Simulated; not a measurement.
# A free layer of SiTe2

The task here is to estimate one member of a computed series from the others.

Computed with an electronic-structure code (DFT PBE+D3(BJ), scalar-relativistic, plane waves, PAW, unless a step's input says otherwise).

**The structure to begin with**

It takes space group P-3m1 (No. 164, trigonal). The conventional cell has a = 3.751 Å, b = 3.751 Å, c = 32.000 Å, α = 90.00°, β = 90.00°, γ = 120.00°. Si (site symmetry -3m) has 6 Te at 2.71 Å as nearest neighbours. Te (site symmetry 3m) is surrounded by 3 Si at 2.71 Å.

Coordinates:

```
CELL_PARAMETERS angstrom
3.75082 0.00000 0.00000
-1.87541 3.24831 0.00000
0.00000 0.00000 32.00000
ATOMIC_POSITIONS crystal
Si 0.00000 0.00000 0.50000
Te 0.33333 0.66667 0.55078
Te 0.66667 0.33333 0.44922
```

This is the layer as relaxed in an earlier run (-14596.4966 eV a cell), work function 4.79 eV.

Set-up of the first run:

input.yaml

```yaml
crystal:
  lattice:
    - [3.8258376877, 0.0, 0.0]
    - [-1.9129188439, 3.3132726283, 0.0]
    - [0.0, 0.0, 32.0]
  atoms:
    - { symbol: Si, position: [0.0, 0.0, 0.5] }
    - { symbol: Te, position: [0.3333333333, 0.6666666667, 0.5507774692] }
    - { symbol: Te, position: [0.6666666667, 0.3333333333, 0.4492225308] }
  periodic: [true, true, false]
basis:
  ecutwfc: 420
kpoints:
  mp_grid: { grid: [15, 15, 1] }
  band_path:
    path:
      - [0, 0, 0]
      - [0.5, 0, 0]
      - [0.333333333333, 0.333333333333, 0]
      - [0, 0, 0]
    npoints: 8
hamiltonian:
  xc: pbe
  dispersion: d3bj
scf:
  occupations: { method: gaussian, width: 0.1 }
output:
  forces: true
  stress: true
  eigenvalues: true
relax:
  adjacent_minimum: "off"
  f_tol: 0.01
  max_steps: 40
```

Steps of the session up to this table: +2 % Biaxial strain; -2 % Biaxial strain; Biaxial strain: +4 %; -4 % Biaxial strain; +7 % Biaxial strain.

One of the session's tables, all rows but one given; the rest of the session is left out.

It belongs to the step «Response to biaxial strain». 

| strain (%) | energy (meV/cell) | thickness (Å) |
| --- | --- | --- |
| -4 | 130.9 | 3.327 |
| -2 | ? | ? |
| 0 | 0.0 | 3.250 |
| +2 | 27.3 | 3.218 |
| +4 | 104.2 | 3.182 |
| +7 | 294.6 | 3.127 |

Q: Estimate the row for strain (%) = -2 from the others.

Worked estimate for «energy (meV/cell)». A straight line through the neighbours (-4, 130.9) and (0, 0.0) gives 130.9 + (0.0 − 130.9) × (-2 + 4) / (0 + 4) = 65.5; a parabola fitted to 3 rows on both sides gives 34.5.

The run gave: energy (meV/cell): 31.0; thickness (Å): 3.286. In «energy (meV/cell)» the line misses by +34.5 and the parabola by +3.5.

Limits of these values: Warnings in the runs' records: stress scf threshold loose.

Cost: 8 of the runs behind this (inputs of 3 atoms) took 44 to 71 s of wall time each (median 58 s), on one thread of Arm Neoverse V2 (where recorded). For example: PBE+D3(BJ) relaxation (5 runs), 45 to 60 s each; PBE+D3(BJ) cell relaxation, 60 s; PBE+D3(BJ) single point, 71 s. The times give a sense of scale, and aren't a controlled comparison. Some hosts were shared, so the times are rough. The program was a development build.
